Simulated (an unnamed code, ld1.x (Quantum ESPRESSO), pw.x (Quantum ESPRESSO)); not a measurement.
# Equation-of-state test of one TM potential (Si)

silicon (Si), norm-conserving Troullier–Martins (Kleinman–Bylander form), made with ld1.x (Quantum ESPRESSO) 7.5 (LDA (PW92), scalar-relativistic). Core [Ne], reference 3s2 3p2. Waves: 3p (bound): rc 1.45 bohr; 3d channel at -0.05 Ry: rc 1.30 bohr; 3s (bound): rc 1.30 bohr. Local part: the s channel. Core correction: Bessel-smoothed model core inside 1.00 bohr.

Crystal test: sc Si in pw.x 7.5, no spin, 13³ k-points, Fermi–Dirac smearing 0.01 Ry, cutoffs 120/480 Ry. The reference is all-electron LAPW (unnamed code) with the same functional, mesh and smearing; V0 and B0 come from Birch–Murnaghan fits to the pressures at five volumes. Errors are pseudo minus all-electron; Δ is the rms difference of the E(V) curves that follow from these fits, minima aligned, over ±6 % about the mean V0. Mesh and smearing are coarse, so the numbers serve the comparison and aren't converged zero-temperature values; the lattice is a test structure that the element need not adopt.

```csv
V (Å³/atom),P all-electron (GPa),P pseudo (GPa)
14.919,6.32,5.22
15.311,3.01,2.00
15.704,0.11,-0.83
16.097,-2.43,-3.31
16.489,-4.66,-5.47
```

All-electron: a0 = 2.505 Å (V0 = 15.72 Å³/atom), B0 = 108.0 GPa.

Pseudopotential: mean pressure error (GPa): -0.95; a0 (Å): 2.498; a0 error (%): -0.29; B0 error (%): +1.2; Δ (meV/atom): 3.2.

Task: At the middle volume, how do free energy and pressure move when the wave cutoff is lowered (ecutrho kept at four times it)?

Result:

| cutoff (Ry) | shift of F (meV/atom) | shift of P (GPa) |
| --- | --- | --- |
| 54 | +69.7 | -0.85 |
| 72 | +35.5 | -0.92 |
| 96 | +2.4 | -0.06 |

The run at the middle volume (84 k-points, 6 iterations) took about 16 s on one core of a shared host (Neoverse-V2, 96 threads, 742 GiB, load 68).
